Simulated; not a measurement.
**Structure relaxation of Ba₂H₆Ru**

These are results of an electronic-structure code, DFT PBE, scalar-relativistic, plane waves, PAW, not measurements. Cutoff 420 eV, Γ-centred k mesh, Gaussian smearing, no spin polarisation in the final step.

Ba₂H₆Ru was placed on the sites of a reported Sc6FeSb2 cell (P-62m, No. 189), with Ru in place of Fe, Ba in place of Sb, H in place of Sc, at a guessed volume.

```yaml
crystal:
  lattice:
    - [6.71383, 0.00000, 0.00000]
    - [-3.35691, 5.81434, 0.00000]
    - [0.00000, 0.00000, 3.48390]
  atoms:
    - { symbol: Ba, position: [0.33333, 0.66667, 0.00000] }
    - { symbol: Ba, position: [0.66667, 0.33333, 0.00000] }
    - { symbol: H, position: [0.23400, 0.00000, 0.00000] }
    - { symbol: H, position: [0.76600, 0.76600, 0.00000] }
    - { symbol: H, position: [0.00000, 0.23400, 0.00000] }
    - { symbol: H, position: [0.60500, 0.00000, 0.50000] }
    - { symbol: H, position: [0.39500, 0.39500, 0.50000] }
    - { symbol: H, position: [0.00000, 0.60500, 0.50000] }
    - { symbol: Ru, position: [0.00000, 0.00000, 0.50000] }
```

Cell and atoms relax at zero pressure; the relaxation can't lower the symmetry of the start. After a coarse first stage the cell is made exact in the group found at 0.06 Å.

Formation energies are uncorrected and refer to the elements' standard structures at the same level (H₂ as a molecule).

**Question.** Describe the relaxed structure.

**Answer.** It keeps P-62m (No. 189), but not the shape of the type it started on. Conventional cell: a = 6.041 Å, c = 3.378 Å. Around Ba lie 9 H at 2.69–2.72 Å; around H on Wyckoff site f (3 atoms of the primitive cell) lie 2 H at 1.69 Å and 2 Ru at 1.95 Å (next H at 2.30 Å); H on Wyckoff site g (3 atoms of the primitive cell) has 1 Ru at 1.80 Å; Ru is coordinated by 3 H at 1.80 Å and 6 H at 1.95 Å.

```cif
data_structure
_symmetry_space_group_name_H-M 'P-62m'
_symmetry_Int_Tables_number 189
_cell_length_a 6.0408
_cell_length_b 6.0408
_cell_length_c 3.3784
_cell_angle_alpha 90.000
_cell_angle_beta 90.000
_cell_angle_gamma 120.000
_cell_volume 106.76
loop_
_atom_site_label
_atom_site_type_symbol
_atom_site_symmetry_multiplicity
_atom_site_Wyckoff_symbol
_atom_site_fract_x
_atom_site_fract_y
_atom_site_fract_z
_atom_site_occupancy
Ba1 Ba 2 c 0.33333 0.66667 0.00000 1
H1 H 3 f 0.16181 0.00000 0.00000 1
H2 H 3 g 0.70154 0.00000 0.50000 1
Ru1 Ru 1 b 0.00000 0.00000 0.50000 1
```

**Question.** What are its volume, energy, density and gap?

**Answer.** The volume per atom is 11.86 Å³ and the density is 5.94 g/cm³. The energy over the elements is -0.05 eV/atom and the gap on the 6×6×12 mesh is 0 eV (a metal).

The final run used a 6×6×12 mesh on its 9-atom cell and 0.10 eV smearing. The k mesh leaves about 4 meV/atom of noise in metals. Symmetry constrained the relaxation, so the result can be a saddle point.

Cost: 3 runs of about 2.8 core-minutes in all, on Arm Neoverse V2 (shared hosts).